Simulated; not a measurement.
# LuSb (zincblende): equation of state and elastic constants, part 2 of 3

How stiff is LuSb (zincblende)? Energies and pressures are computed at volumes on both sides of the relaxed cell and fitted, then the elastic tensor. This structure was made by substitution into a known type, so it needn't be the compound's stable form.

DFT PBE, scalar-relativistic, plane waves, PAW.

### 7 At 1.100 of the relaxed volume

input.yaml

```yaml
crystal:
  lattice:
    - [0.0, 3.5319341799, 3.5319341799]
    - [3.5319341799, 0.0, 3.5319341799]
    - [3.5319341799, 3.5319341799, 0.0]
  atoms:
    - { symbol: Lu, position: [0.0, 0.0, 0.0] }
    - { symbol: Sb, position: [0.25, 0.25, 0.25] }
basis:
  ecutwfc: 420
  ecutrho_ratio: 4
kpoints:
  mp_grid: { grid: [10, 10, 10] }
hamiltonian:
  xc: pbe
scf:
  occupations: { method: gaussian, width: 0.05 }
output:
  forces: true
  stress: true
  eigenvalues: true
```

Command:

```console
> dft run input.yaml --threads 2 --pin off --max-ram 2662MiB --backend cpu --events-out ev --progress --plain --runs-dir out
```

What it wrote:

```text
Warning: RAYON_NUM_THREADS=2 ignored (pool sized by the plan → 2); use --threads N
Engine: dft, aarch64-unknown-linux-gnu
Pseudopotentials: kind: paw
Pseudopotential: Lu, paw, valence charge 25, recommended cutoff 420 eV (normal), Lu.paw
Pseudopotential: Sb, paw, valence charge 15, recommended cutoff 420 eV (normal), Sb.paw
Functional definition: PBE
  parameter kappa = 0.804
  parameter beta = 0.06672455060314922
  exchange = pbe_x(kappa = kappa, mu = beta*pi^2/3)
  correlation = pbe_c(beta = beta)
Crystal: 2 atoms, lattice volume = 88.119 Å³
Basis set: ecut = 420 eV, 1759 PW (Γ), exchange–correlation on 72×72×72 points (8 copies of the dense FFT grid, shifted against one another)
Bands: 24, of which v1, the nominal top of the filled ones, is band 20 counted from 1 (19 counted from 0)
Symmetry: 24 space group operations
Space group: F-43m (ITA 216), of the structure as read, at distance tolerance 4.4e-5 Å
k-points: 47 of 1000 (time reversal used)
Non-local potential: Lu, projectors of the file, l = 0: 3, l = 1: 2, l = 2: 2, l = 3: 3
Non-local potential: Sb, projectors of the file, l = 0: 2, l = 1: 2, l = 2: 2, l = 3: 2
PAW form: soft (Blöchl's): semilocal exchange-correlation on the pseudo side does not see the compensation charge
PAW one-centre angular grid: Lu, 590 points (default); XC on 64 Gauss nodes
PAW one-centre angular grid: Sb, 590 points (default); XC on 64 Gauss nodes
Initial density: superposition of atomic densities (neutral atoms: chi_scale 0, normalization atom), corrected by the library's trained network
Initial wavefunctions: pseudopotential atomic-orbital guess
Functional: x = pbe(κ = 0.804, μ = 0.2195149727645171), c = pbe(β = 0.06672455060314922)
SCF iter   1: F=—  HF=-21217.847745 eV  |F-HF|=—  |Δ(HF+E_count)|=         —  Δρ=2.28e-3  dr2=7.14e-3  ethr=1.77e-3  ⟨swp⟩=5.5  Hψ=5657  notcnv=0
preconditioner: auto → none  [insulator: Δε(μ)=1.671 eV  Ē_g=16.767 eV  σ=0.050 eV  W_gap=1.00  n_scr=14 (ndim 8)  ℏωp=24.4 eV  f_vac=0.203  D(μ)=0.00/eV (n_scr^D=0)  ε∞_Penn≈3.1]
SCF iter   2: F=—  HF=-21217.846995 eV  |F-HF|=—  |Δ(HF+E_count)|=   7.50e-4  Δρ=1.30e-3  dr2=1.56e-3  ethr=1.78e-5  ⟨swp⟩=3.8  Hψ=3580  notcnv=0
SCF iter   3: F=—  HF=-21217.846660 eV  |F-HF|=—  |Δ(HF+E_count)|=   3.35e-4  Δρ=7.24e-4  dr2=4.03e-4  ethr=3.91e-6  ⟨swp⟩=2.9  Hψ=2323  notcnv=0
SCF iter   4: F=—  HF=-21217.846747 eV  |F-HF|=—  |Δ(HF+E_count)|=   8.72e-5  Δρ=3.10e-4  dr2=1.11e-4  ethr=1.01e-6  ⟨swp⟩=2.0  Hψ=2057  notcnv=0
SCF iter   5: F=—  HF=-21217.846779 eV  |F-HF|=—  |Δ(HF+E_count)|=   3.25e-5  Δρ=8.39e-5  dr2=6.00e-6  ethr=2.77e-7  ⟨swp⟩=2.4  Hψ=1736  notcnv=0
SCF iter   6: F=—  HF=-21217.846783 eV  |F-HF|=—  |Δ(HF+E_count)|=   4.01e-6  Δρ=1.72e-5  dr2=2.10e-7  ethr=1.50e-8  ⟨swp⟩=2.0  Hψ=2057  notcnv=0
SCF iter   7: F=-21217.846784 eV  HF=-21217.846784 eV  |F-HF|=3.00e-9  |Δ(HF+E_count)|=   2.07e-7  Δρ=4.20e-6  dr2=1.02e-8  ethr=2.50e-10  ⟨swp⟩=9.4  Hψ=7542  notcnv=0
SCF 1 converged in 7 iterations: F = -21217.846784 eV  dr2 = 1.02e-8
SCF converged after 7 iterations
Free energy (F): -21217.846784 eV
Harris-Foulkes:  -21217.846784 eV  (|F-HF|=3.00e-9)
Internal energy: -21217.846784 eV  (E = F + TS)
E sigma→0 (E₀):  -21217.846784 eV
Fermi energy:    6.407914 eV
--- Per-component energies (eV) ---
  E_band       = -404.427283
  E_kinetic    = 619.830910
  E_local      = -10306.306825  (includes V_loc(G=0)·N_el)
  E_nonlocal   = 940.535591
  E_hartree    = 4418.180293
  E_xc         = -354.029489
  E_vxc        = -351.069091  (∫ρ·V_xc dr)
  E_paw        = -11950.890779  (= ΣΔE_a)
  E_vpaw       = -143.771349  (= ΣTr[D̂ρ^β])
  E_aug_tail   = 0.000035  (compensation charges beyond the density's cutoff)
  E_ewald      = -4585.166521
  E_smearing   = -0.000000  (= −TS)
  E_closure    = 0.000000  (closes the sum)
  Σ components = -21217.846784   (vs F -21217.846784, Δ=0.00e0)
--- Forces (eV/Å), atoms counted from 1 ---
  atom   1  Lu     0.00000000    -0.00000000     0.00000000
  atom   2  Sb    -0.00000000     0.00000000    -0.00000000
  max |Σ_I F_I| component: 1.99e-16 eV/Å
--- Stress (GPa, compression-positive) ---
       -3.072813       0.000000      -0.000000
       -0.000000      -3.072813       0.000000
       -0.000000       0.000000      -3.072813
  P = ⅓ Tr σ = -3.0728 GPa (-30.728 kbar)
--- Band table (eV; the first three rows and the last of 47) ---
  k-point 0: bands = ["-50.6194", "-21.3383", "-21.3383", "-21.3383", "-21.0801", "-21.0801", "-21.0003", "-21.0003", "-21.0003", "-2.3117", "0.6745", "0.6745", "0.6745", "0.6866", "0.6866", "0.6866", "0.7054", "5.3037", "5.3037", "5.3037", "7.9109", "8.6399", "8.6399", "11.8588"]
  k-point 1: bands = ["-50.6194", "-21.3371", "-21.3371", "-21.3330", "-21.0801", "-21.0801", "-21.0067", "-21.0017", "-21.0017", "-2.2639", "0.6747", "0.6748", "0.6748", "0.6861", "0.6861", "0.6866", "0.7054", "5.0522", "5.3233", "5.3233", "8.2661", "8.5984", "8.5984", "11.1124"]
  k-point 2: bands = ["-50.6194", "-21.3338", "-21.3338", "-21.3179", "-21.0802", "-21.0802", "-21.0247", "-21.0052", "-21.0052", "-2.1334", "0.6752", "0.6756", "0.6756", "0.6849", "0.6849", "0.6866", "0.7047", "4.5603", "5.3708", "5.3708", "8.5383", "8.5383", "8.9901", "10.0491"]
  k-point 46: bands = ["-50.6193", "-21.3134", "-21.3074", "-21.2603", "-21.0922", "-21.0813", "-21.0763", "-21.0356", "-21.0287", "-1.5471", "0.6755", "0.6784", "0.6796", "0.6817", "0.6828", "0.6854", "0.6908", "3.9240", "4.7587", "5.4676", "7.4059", "8.4778", "8.9093", "9.4939"]
```

It took 4.7 s on 2 threads of Arm Neoverse V2, shared host; peak memory 0.43 GiB.

This gives: volume 44.059 Å³/atom, pressure -3.07 GPa, gap on the mesh 1.67 eV.

### 8 Scaling the volume by 0.945

Edit input.yaml of step 7 so:

```diff
@@ -2,5 +2,5 @@
   lattice:
-    - [0.0, 3.5319341799, 3.5319341799]
-    - [3.5319341799, 0.0, 3.5319341799]
-    - [3.5319341799, 3.5319341799, 0.0]
+    - [0.0, 3.357574383, 3.357574383]
+    - [3.357574383, 0.0, 3.357574383]
+    - [3.357574383, 3.357574383, 0.0]
   atoms:
```

Command:

```console
> dft run input.yaml --threads 2 --pin off --max-ram 2662MiB --backend cpu --events-out ev --progress --plain --runs-dir out
```

What it wrote, cut to the lines that bear on the results:

```text
Warning: RAYON_NUM_THREADS=2 ignored (pool sized by the plan → 2); use --threads N
[...]
[... 4 set-up lines as earlier in the session ...]
[...]
Crystal: 2 atoms, lattice volume = 75.702 Å³
[...]
E sigma→0 (E₀):  -21217.897496 eV
Fermi energy:    7.910382 eV
[...]
--- Forces (eV/Å), atoms counted from 1 ---
  atom   1  Lu     0.00000000    -0.00000000     0.00000000
  atom   2  Sb    -0.00000000     0.00000000     0.00000000
[...]
--- Stress (GPa, compression-positive) ---
        2.464399      -0.000000      -0.000000
        0.000000       2.464399       0.000000
       -0.000000       0.000000       2.464399
  P = ⅓ Tr σ = 2.4644 GPa (24.644 kbar)
--- Band table (eV; the first three rows and the last of 47) ---
[... band rows left out ...]
[...]
```

It took 4.2 s on 2 threads of Arm Neoverse V2, shared host; peak memory 0.41 GiB.

Result: volume 37.851 Å³/atom, pressure 2.46 GPa, mesh gap 1.50 eV.

### 9 The fit

Energies have the smearing extrapolated to zero and count from the lowest point.

| volume (Å³/atom) | energy (meV/atom) | pressure (GPa) | gap (eV) |
| --- | --- | --- | --- |
| 37.851 | 16.19 | 2.46 | 1.50 |
| 38.452 | 8.35 | 1.73 | 1.52 |
| 39.253 | 2.02 | 0.82 | 1.55 |
| 40.054 | 0.00 | 0.00 | 1.57 |
| 40.855 | 1.88 | -0.74 | 1.60 |
| 41.656 | 7.29 | -1.41 | 1.62 |
| 42.858 | 21.31 | -2.30 | 1.65 |
| 44.059 | 41.55 | -3.07 | 1.67 |

volume (Å³/atom), energy (meV/atom) and a bar:
```
    37.85       16.2 ############
    38.45        8.4 ######
    39.25        2.0 #
    40.05        0.0 
    40.86        1.9 #
    41.66        7.3 #####
    42.86       21.3 ###############
    44.06       41.5 ##############################
```

[end of part 2 of 3]
